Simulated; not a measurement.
The elements of this relaxed trial crystal are hidden behind letters.

```
lattice vectors (Å)
   6.0673    0.0000    0.0000
   0.0000    2.9757    3.0683
   0.0000   -2.9757    3.0683
fractional positions
X 0.0000 0.9509 0.9509
X 0.0000 0.4552 0.4552
Z 0.5000 0.3886 0.3886
Q 0.5000 0.9553 0.9553
```

All numbers below come from DFT PBE, scalar-relativistic, plane waves, PAW. The final run on the 4-atom cell used 420 eV, a Γ-centred 8×12×12 mesh, 0.10 eV smearing and no spin polarisation.

* Space group: Amm2 (No. 38)
* Conventional cell: a = 6.067 Å, b = 5.951 Å, c = 6.137 Å
* Volume per atom: 27.70 Å³
* Density: 6.39 g/cm³
* Formation energy: +0.05 eV/atom
* Gap on the 8×12×12 mesh of the 4-atom cell: 0 eV (a metal)

Energies are uncorrected and count from the elements' standard states at the same level.

Q: X is a p-block element of period 5, Z is a p-block element of period 5 and Q is a p-block element of period 4. Which elements are they?

A: X = In, Z = Sb, Q = As, so the formula is In2SbAs. Density times volume gives a mean mass of 6.39 × 27.70/1.6605 = 106.6 u per atom, and this set has 106.6 u. In on its first site is surrounded by 4 In at 2.98–3.09 Å and 2 As at 3.03 Å; Sb is surrounded by 1 As at 2.66 Å, 2 As at 3.00 Å, 2 In at 3.06 Å and 1 As at 3.48 Å; As has 1 Sb at 2.66 Å, 2 Sb at 3.00 Å, 2 In at 3.03 Å and 1 Sb at 3.48 Å; 1 more site not described. Other sets within the hints have nearly the same mass, so mass alone doesn't settle it; this one was computed.

Spin–orbit coupling, which can matter for Sb, is left out. A structure relaxed within its symmetry needn't be a true minimum. Another cell of In2SbAs relaxed alike, in P-4m2, lies 219 meV/atom lower, so this cell isn't the stable form at this level.

Wall time of the runs with 4 atoms in the input, where recorded: PBE single point, 4.4 s; PBE cell relaxation (2 runs), 2 to 8.8 min each. They ran on one thread of Intel Xeon 6975P-C (Granite Rapids). Launch command: `dft run input.yaml --threads 1 --pin off --max-ram 2560MiB --backend cpu --events-out ev --progress --plain --runs-dir out`. Each time covers all that its run computed. The hosts were shared, and the program was a development build.
